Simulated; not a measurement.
# SrAl₂B₂O₇ — 27Al nuclear quadrupole resonance

Cell: a COD entry whose atoms were relaxed with PBE, the cell held.

Space group R32:H (No. 155); a = 4.9036, c = 23.9346 Å, γ = 120.00°.

```
site  Wyckoff  site symmetry       x       y       z
  Sr       3a             32  0.0000  0.0000  0.0000
  Al       6c             3.  0.0000  0.0000  0.5700
   B       6c             3.  0.0000  0.0000  0.7349
  O6       3b             32  0.0000  0.0000  0.5000
  O7      18f              1  0.7194  0.0831  0.6009
```

One atom of each set is listed; the run and its k-mesh use a cell of 12 atoms with edges of 8.47, 8.47, 8.47 Å.

The numbers come from a DFT calculation (r2SCAN, plane waves and PAW, scalar-relativistic, 500 eV cutoff, Γ-centred 5×5×5 k-points, Fermi–Dirac smearing 0.02 eV).

27Al: I = 5/2, Q = 146.6 mb (year-2017 value). Static lattice, zero field.

Task: Predict the zero-field 27Al lines of each site.

Result: For I = 5/2 and η = 0 the lines are 3|C_Q|/20 and twice that; η pulls their ratio below 2.

```tsv
site	atoms	V_zz (10²¹ V/m²)	C_Q (MHz)	η	line frequencies (MHz)
Al	2	-3.05	-10.8	0.00	1.62, 3.24
```

An axis of threefold or higher order runs through Al, so V_zz lies along it and η is zero.

With these PAW files V_zz is typically within 2 to 3 % of all-electron values, but misses above 10 % occur on Al.

Timing: the run behind this (12 atoms in its input) took 44 s of wall time on one thread of Arm Neoverse V1. The command was `dft run input.yaml --threads 1 --pin off --max-ram 2560MiB --backend cpu --events-out ev --progress --plain --runs-dir out`. The host was shared, and the program was a development build.
